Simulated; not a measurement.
A relaxed cell of AlGa₅Sb₆ is given with its symmetry left out. The cell was found from a structure generator's guess, not taken from experiment.

Computed with DFT PBE, scalar-relativistic, plane waves, PAW. Cutoff 420 eV, Γ-centred mesh, Gaussian smearing, no spin polarisation.

```cif
data_structure
_symmetry_space_group_name_H-M 'P 1'
_symmetry_Int_Tables_number 1
_cell_length_a 4.3807
_cell_length_b 4.3807
_cell_length_c 21.6620
_cell_angle_alpha 90.000
_cell_angle_beta 90.000
_cell_angle_gamma 120.000
_cell_volume 360.01
loop_
_atom_site_label
_atom_site_type_symbol
_atom_site_fract_x
_atom_site_fract_y
_atom_site_fract_z
_atom_site_occupancy
Al1 Al 0.33333 0.66667 0.33322 1
Ga1 Ga 0.66667 0.33333 0.16671 1
Ga2 Ga 0.66667 0.33333 0.50042 1
Ga3 Ga 0.66667 0.33333 0.83347 1
Ga4 Ga 0.33333 0.66667 0.00009 1
Ga5 Ga 0.33333 0.66667 0.66687 1
Sb1 Sb 0.66667 0.33333 0.29136 1
Sb2 Sb 0.66667 0.33333 0.62498 1
Sb3 Sb 0.66667 0.33333 0.95815 1
Sb4 Sb 0.33333 0.66667 0.12476 1
Sb5 Sb 0.33333 0.66667 0.45822 1
Sb6 Sb 0.33333 0.66667 0.79154 1
```

Energies over the elements count from the elements' standard structures at the same level, with no fitted energy shifts.

Q: Find its symmetry and describe it.

A: P3m1 (No. 156), with Al and Ga ordered on wurtzite sites. Conventional cell: a = 4.381 Å, c = 21.662 Å. Al is surrounded by 4 Sb at 2.69–2.71 Å; Ga on its first site is surrounded by 4 Sb at 2.69–2.70 Å; Ga on its second site has 4 Sb at 2.69–2.70 Å; Sb on its first site has 3 Al at 2.69 Å and 1 Ga at 2.70 Å; 8 more sites not described.

Q: How far does it lie from the elements in energy?

A: −0.15 eV/atom. A negative formation energy is needed for stability but isn't enough: competing phases decide.

Q: Is it a metal?

A: There is no gap on the 12×12×2 mesh, but valence and conduction bands meet within 0.015 eV, so at this level it has a zero gap rather than a metal's Fermi surface.

The last run used a 12×12×2 mesh (in the run's order of axes) for its 12-atom cell and Gaussian smearing of 0.10 eV. These runs have no spin–orbit coupling, which can matter for Sb. The zero gap may come from the functional, which often closes small gaps. A later test with randomly moved atoms came back to the same energy, though modes that don't fit the test's cell weren't probed.

Wall-clock times with 12 atoms in the input, where recorded: PBE single point, 6.7 s; PBE cell relaxation, 79 s. They ran on 4 threads of Arm Neoverse V2. Launch command: `dft run input.yaml --threads 4 --pin off --max-ram 8192MiB --backend cpu --events-out ev --progress --plain --runs-dir out`. The times give a sense of scale, and aren't a controlled comparison. The hosts were shared, and the program was a development build.
